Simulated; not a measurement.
**Tl₂Br₃, before and after**

A trial structure of Tl₂Br₃ was built thus: random cell by space group and Wyckoff sites (Pm-3m, No. 221). Its size is a rough estimate.

POSCAR.start

```
Tl Br
1.0
     5.61696    0.00000    0.00000
     0.00000    5.61696    0.00000
     0.00000    0.00000    5.61696
Tl Br
2 3
Direct
  0.50000 0.50000 0.50000
  0.00000 0.00000 0.00000
  0.00000 0.50000 0.50000
  0.50000 0.00000 0.50000
  0.50000 0.50000 0.00000
```

All numbers below come from an electronic-structure code, DFT PBE, scalar-relativistic, plane waves, PAW. Cutoff 420 eV, Gaussian smearing, Γ-centred meshes. Cell and atoms relax first on a coarse mesh and then on a finer one. In between, the cell is made exact in the group found at 0.06 Å. In metals the finer mesh still leaves noise of several meV/atom or more. The steps can't lower the symmetry of their start. No spin polarisation.

POSCAR.end

```
Tl Br
1.0
     5.80645    0.00000    0.00000
     0.00000    5.80645    0.00000
     0.00000    0.00000    5.80645
Tl Br
2 3
Direct
  0.50000 0.50000 0.50000
  0.00000 0.00000 0.00000
  0.00000 0.50000 0.50000
  0.50000 0.00000 0.50000
  0.50000 0.50000 0.00000
```

The symmetry stays Pm-3m (No. 221). The volume per atom grows by 10.5 %, from 35.4 to 39.2 Å³. The shortest distance goes from 2.81 Å (Tl–Br) to 2.90 Å (Tl–Br).

```json
{"Volume per atom": "39.15 Å³", "Density": "5.50 g/cm³", "Energy over the elements": "−0.64 eV/atom", "Gap on the 8×8×8 mesh of the 5-atom cell": "0 eV (a metal)"}
```

The zero of energy is the elements' standard structures at the same level; no fitted shifts are applied. The references include crystalline Br. A negative formation energy is needed for stability but isn't enough: competing phases decide.

The last run used Gaussian smearing of 0.10 eV. Spin–orbit coupling, which can matter for Tl, is left out. An odd number of electrons in the primitive cell allows no gap without spin; a larger cell or a magnetic state could open one. The reference form of Br is held partly by dispersion forces, which this level lacks. A structure relaxed within its symmetry needn't be a true minimum. In all, the 3 runs took 57 s on 1 thread of Arm Neoverse V2, with other jobs on the host.
